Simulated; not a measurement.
# Zn₄Si₂O₇: reading a single point

```xyz
13
Lattice="-3.5208 3.5751 3.2050 3.5090 -3.5799 3.1975 3.5686 3.6278 -3.2102" Properties=species:S:1:pos:R:3 pbc="T T T"
Zn    1.1537    1.8306    0.8346
Zn   -1.7844    2.4466    2.4391
Zn    2.4450    1.8878    3.9936
Zn    5.3458    1.1276   -0.8665
Si    3.5367    3.5829    0.0274
Si    3.5649   -0.0070    1.6637
O     2.2322    3.5660    0.8338
O    -0.0582    1.3670    2.2946
O     1.3358    0.0322    3.9936
O     3.6095    2.2078   -0.8823
O     3.4255   -1.3533    2.4489
O     4.8686   -0.0591    0.6982
O     3.7076    1.5053    2.4933
```

Method: r2SCAN, no spin polarisation; PAW, plane waves to 500 eV, 4×4×4 (shifted by 0, 0, 0.5 steps) mesh, cold occupations (width 0.051 eV), atoms fixed.

Which orbitals make up the band edges?

Within 0.7 eV of the edges, the states project mainly on O p (30 %), Si p (21 %) and Zn s (19 %) below the gap and on Zn s (46 %) and O p (13 %) above it.

How is the charge shared?

Bader charges in e: Zn +1.09 to +1.37, Si +2.39 to +3.33, O -1.55 to -1.48. In the mean Si gives up most and O takes most.

What is the formation energy?

-1.89 eV an atom against the elements' usual phases (free molecules for gases, crystals otherwise, with no correction for O₂ or N₂), so it is bound against them; other compounds may still compete. Relaxing would lower it.

Which atom feels the largest force, and which way?

The largest is on Si5: 4.74 eV/Å, components (2.18, 0.87, -4.12). It makes 148° with the line to a nearest neighbour, O7 at 1.53 Å, pointing away from it.

What does the stress say?

The pressure is -1.4 GPa (compression positive), so with the atoms held at these fractions the cell would first shrink; the forces are large, so a full relaxation may end otherwise. The principal stresses -7.5, -0.5, 3.8 GPa differ, so its shape would change too.

Is there a gap, and of what kind?

The gap on the k mesh is 1.79 eV; the mesh may miss the band edges, so the true gap of this level can be smaller.

Origin: a cell with a point defect, so it need not be a known compound. Caveats: an odd or shifted mesh can miss the band edges, so this level's true gap may be smaller; atoms or cell far from equilibrium.

Run time: the run behind this (13 atoms in its input) took 3.5 min (wall time) on 2 threads (processor not recorded). The program was a development build.
